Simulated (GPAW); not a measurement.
Runs of GPAW 26.7.0 on Si. The structure is hexagonal, space group P6/mmm (No. 191). Conventional cell: a = 4.121 Å, b = 4.121 Å, c = 2.655 Å, α = 90.00°, β = 90.00°, γ = 120.00°. Around Si (site symmetry -6m2) lie 5 Si at 2.38 to 2.65 Å. The cell was built by a generator and needn't be a form met in nature.

```csv
level,gap on the mesh (eV),pressure (GPa),relaxed volume (Å³/atom)
PBEsol+D4,none,0.0,18.81
PBEsol+D3(BJ),none,0.0,18.63
PBEsol+D3(BJ)+ATM,none,0.0,(b)
PBEsol+D3,none,0.1,(a)
PBEsol,none,0.0,19.14
```

Alike in all rows: task relaxation of cell and atoms; potentials or basis PAW data sets generated in the run's folder for this functional, pw; no spin polarisation; cell relaxed; k mesh 8 × 8 × 10; cutoff (eV) 600; smearing fermi-dirac 0.05 eV.

Task: Fill in the values left out.

Result: (a) 18.90; (b) 18.68.

Caveats: the real-space grid changes only in steps as the cell moves; pairwise dispersion overbinds metals, which lowers pressure and volume (some runs).

A gap of «none» marks a metal or a gap under the smearing width.

Cost: 5 timed runs behind this (inputs of 2 atoms) needed 71 to 96 s of wall time each (median 92 s), on one thread of Arm Neoverse V1. For example: PBEsol cell relaxation, 71 s; PBEsol+D4 cell relaxation, 96 s. This isn't a like-for-like benchmark. The hosts were shared with other jobs, which can slow a run.
